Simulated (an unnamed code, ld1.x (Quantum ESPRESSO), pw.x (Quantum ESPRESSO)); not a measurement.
**From atom to crystal: TM potential for boron**

* Element: boron (B)
* Generator: ld1.x (Quantum ESPRESSO) 7.5
* Type: norm-conserving Troullier–Martins (Kleinman–Bylander form)
* Functional: LDA (PW92)
* Relativity: scalar-relativistic
* Frozen core: [He]
* Valence charge: 3
* Reference configuration: 2s2 2p1
* Partial waves: 2p (bound): rc 3.90 bohr; 3d channel at -0.05 Ry: rc 3.30 bohr; 2s (bound): rc 1.70 bohr
* Local potential: the s channel
* Core correction: a·sin(br)/r model core inside 1.65 bohr

Crystal test: diamond B in pw.x 7.5, no spin, 11³ k-points, Fermi–Dirac smearing 0.01 Ry, cutoffs 50/200 Ry. The reference is all-electron LAPW (unnamed code) with the same functional, mesh and smearing; V0 and B0 come from Birch–Murnaghan fits to the pressures at five volumes. Errors are pseudo minus all-electron; Δ is the rms difference of the E(V) curves that follow from these fits, minima aligned, over ±6 % about the mean V0. Mesh and smearing are coarse, so the numbers serve the comparison and aren't converged zero-temperature values; the lattice is a test structure that the element need not adopt.

All-electron: a0 = 4.003 Å (V0 = 8.02 Å³/atom), B0 = 189.6 GPa.

Question: How far does the potential miss the all-electron equation of state?

Answer: mean pressure error (GPa): -71.74. The pressure does not cross zero within the volumes sampled, so no fit is given. The largest radius (3.90 bohr) exceeds half the bond length (1.64 bohr), so the spheres overlap, which is one possible source of error among others. This is a poor potential for the solid. Atomic configuration tests: 1 of 9 tests not solved or not reliable.

| V (Å³/atom) | P all-electron (GPa) | P pseudo (GPa) |
| --- | --- | --- |
| 7.621 | 10.51 | -67.23 |
| 7.821 | 4.90 | -69.81 |
| 8.022 | -0.11 | -71.81 |
| 8.223 | -4.58 | -73.32 |
| 8.423 | -8.58 | -74.41 |

Question: At the middle volume, how do free energy and pressure move when the wave cutoff is lowered (ecutrho kept at four times it)?

Answer:

```tsv
cutoff (Ry)	shift of F (meV/atom)	shift of P (GPa)
22	+20.4	-0.11
30	+17.5	-0.04
40	+6.3	-0.38
```

Input at the middle volume:

```
&control
  calculation='scf', prefix='x', pseudo_dir='./', outdir='./tmp', tstress=.true., disk_io='low'
/
&system
  ibrav=0, nat=2, ntyp=1, ecutwfc=50, ecutrho=200, nbnd=10,
  occupations='smearing', smearing='fd', degauss=0.01
/
&electrons
  conv_thr=1e-09, mixing_beta=0.4, electron_maxstep=70
/
ATOMIC_SPECIES
B 1.0 B.UPF
CELL_PARAMETERS angstrom
  0.00000000 2.00183166 2.00183166
  2.00183166 0.00000000 2.00183166
  2.00183166 2.00183166 0.00000000
ATOMIC_POSITIONS crystal
B 0.0000 0.0000 0.0000
B 0.2500 0.2500 0.2500
K_POINTS automatic
11 11 11 0 0 0
```

```bash
pw.x < B.scf.in > B.scf.out
```

Lines of the output:

```
Message from routine setup:
     using ibrav=0 with symmetry is DISCOURAGED, use correct ibrav instead
     lattice parameter (alat)  =       5.3498  a.u.
     unit-cell volume          =     108.2703 (a.u.)^3
     number of electrons       =         6.00
     number of Kohn-Sham states=           10
     kinetic-energy cutoff     =      50.0000  Ry
     charge density cutoff     =     200.0000  Ry
     scf convergence threshold =      1.0E-09
     Exchange-correlation= PW
     number of k points=    56  Fermi-Dirac smearing, width (Ry)=  0.0100
     iteration #  1     ecut=    50.00 Ry     beta= 0.40
     total energy              =     -11.38376083 Ry
     estimated scf accuracy    <       0.04790081 Ry
     iteration #  2     ecut=    50.00 Ry     beta= 0.40
     total energy              =     -11.38080868 Ry
     estimated scf accuracy    <       0.01438416 Ry
     iteration #  3     ecut=    50.00 Ry     beta= 0.40
     total energy              =     -11.38147453 Ry
     estimated scf accuracy    <       0.00011302 Ry
     iteration #  4     ecut=    50.00 Ry     beta= 0.40
     total energy              =     -11.38147869 Ry
     estimated scf accuracy    <       0.00000009 Ry
     iteration #  5     ecut=    50.00 Ry     beta= 0.40
     total energy              =     -11.38147872 Ry
     estimated scf accuracy    <       0.00000002 Ry
     iteration #  6     ecut=    50.00 Ry     beta= 0.40
     the Fermi energy is     5.3997 ev
!    total energy              =     -11.38147872 Ry
     estimated scf accuracy    <          3.2E-10 Ry
     smearing contrib. (-TS)   =      -0.00464827 Ry
     The total energy is F=E-TS. E is the sum of the following terms:
     one-electron contribution =       5.13850180 Ry
     hartree contribution      =       0.51809458 Ry
     xc contribution           =      -4.21759547 Ry
     ewald contribution        =     -12.81583137 Ry
     convergence has been achieved in   6 iterations
          total   stress  (Ry/bohr**3)                   (kbar)     P=     -718.07
```

The run at the middle volume (56 k-points, 6 iterations) took about 4.4 s on one core of a shared host (Neoverse-V1, 32 threads, 247 GiB, load 18).
